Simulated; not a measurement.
# ThH2 (I4/mmm): a single-point run

The task is a single-point run on ThH2 (I4/mmm). The structure is shown as the input types it.

Computed with an electronic-structure code (DFT LDA, scalar-relativistic, plane waves, PAW, unless a step's input says otherwise).

3 further runs of the same task are left out: 3 set aside as unsound or not needed.

## Step 1: The structure to begin with

Symmetry: I4/mmm, No. 139, tetragonal system. Conventional cell: a = 4.080 Å, b = 4.080 Å, c = 4.799 Å, α = 90.00°, β = 90.00°, γ = 90.00°. Th (site symmetry 4/mmm) has 8 H at 2.37 Å as nearest neighbours. H (site symmetry -4m2) is surrounded by 4 Th at 2.37 Å and 2 H at 2.40 Å.

As a file:

```cif
data_structure
_symmetry_space_group_name_H-M 'P 1'
_symmetry_Int_Tables_number 1
_cell_length_a 3.7527
_cell_length_b 3.7527
_cell_length_c 3.7527
_cell_angle_alpha 114.132
_cell_angle_beta 114.132
_cell_angle_gamma 100.505
_cell_volume 39.95
loop_
_atom_site_label
_atom_site_type_symbol
_atom_site_fract_x
_atom_site_fract_y
_atom_site_fract_z
_atom_site_occupancy
Th1 Th 0.00000 0.00000 0.00000 1
H1 H 0.75000 0.25000 0.50000 1
H2 H 0.25000 0.75000 0.50000 1
```

## Step 2: Running it

input.yaml

```yaml
crystal:
  lattice:
    - [-2.0402335938, 2.0402335938, 2.399486137]
    - [2.0402335938, -2.0402335938, 2.399486137]
    - [2.0402335938, 2.0402335938, -2.399486137]
  atoms:
    - { symbol: Th, position: [0.0, 0.0, 0.0] }
    - { symbol: H, position: [0.75, 0.25, 0.5] }
    - { symbol: H, position: [0.25, 0.75, 0.5] }
basis:
  ecutwfc: 420
  ecutrho_ratio: 4
kpoints:
  mp_grid: { grid: [12, 12, 12] }
hamiltonian:
  xc: lda
scf:
  occupations: { method: gaussian, width: 0.05 }
  mixing: { algorithm: broyden, beta: 1.0, ndim: 1, preconditioner: none }
  max_iter: 60
output:
  forces: true
  stress: true
```

On the command line:

```bash
$ dft run input.yaml --threads 4 --pin off --max-ram 4096MiB --backend cpu --events-out ev --progress --plain --runs-dir out
```

**Question.** How will this run end, and is anything wrong with its input?

The run converged and reported no error. Convergence says nothing about whether the input makes sense.

The suspect setting: scf.mixing.algorithm is broyden; scf.mixing.beta is 1.0; scf.mixing.ndim is 1; scf.mixing.preconditioner is none. The risk: mixing too aggressive. Here it converged all the same; such a setting changes the road, not the converged state. Several mixing settings were changed at once, so this run can't tell how much each is to blame.

The test: delete scf.mixing.algorithm, scf.mixing.beta, scf.mixing.ndim and scf.mixing.preconditioner (the default then holds).

Of two timed runs behind this (inputs of 3 atoms), the shorter took 2.3 s of wall time and the longer 9.5 s, on 4 threads (processor not recorded). Of these: LDA single point, 9.5 s. The program was a development build.
